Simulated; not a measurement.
Crystal: TiI2.

```
Ti I
1.0
     0.00000    3.66704    3.66704
     3.66704    0.00000    3.66704
     3.66704    3.66704    0.00000
Ti I
1 2
Direct
  0.00000 0.00000 0.00000
  0.25000 0.25000 0.25000
  0.75000 0.75000 0.75000
```

The cell comes from a database or a generator and needn't be the stable form of this composition.

| Item | Value |
| --- | --- |
| Program | unnamed code |
| Task | relaxation of cell and atoms |
| Functional | PBE |
| Potentials or basis | built-in PAW |
| Cutoff | 420 eV (not typed: the program's choice for these potentials) |
| k mesh | 6 × 6 × 6 |
| Occupations | fermi-dirac, width 0.05 eV |
| Spin | no spin polarisation |

At the start: volume 32.87 Å³/atom.

Q: How do energy, volume and symmetry change on relaxing?

A: It ends after 5 steps and the volume is 30.11 Å³/atom (-8.4 %); space group Fm-3m (No. 225, to 0.05 Å).

Step by step:
```tsv
step	energy change (eV)	largest force (eV/Å)	volume (Å³)
1	0.0000	0.0000	98.62
2	-0.0784	0.0000	91.01
3	-0.0791	0.0000	90.20
4	-0.0791	0.0000	90.33
5	-0.0782	0.0000	90.33
```

Final structure:
```
CELL_PARAMETERS angstrom
0.00000 3.56129 3.56129
3.56129 0.00000 3.56129
3.56129 3.56129 0.00000
ATOMIC_POSITIONS crystal
Ti 0.00000 0.00000 0.00000
I 0.25000 0.25000 0.25000
I 0.75000 0.75000 0.75000
```

Caveat: the plane-wave basis is chosen anew once the cell has moved, so the energies of steps on either side of that aren't comparable.

The PBE cell relaxation behind this (3 atoms in its input) took 7.5 s (wall time) on 2 threads of Arm Neoverse V2, with a peak memory of 0.39 GiB. Command: `dft run input.yaml --threads 2 --pin off --max-ram 5632MiB --backend cpu --events-out ev --progress --plain --runs-dir out`. The host was shared, so the time is rough. The program was a development build.
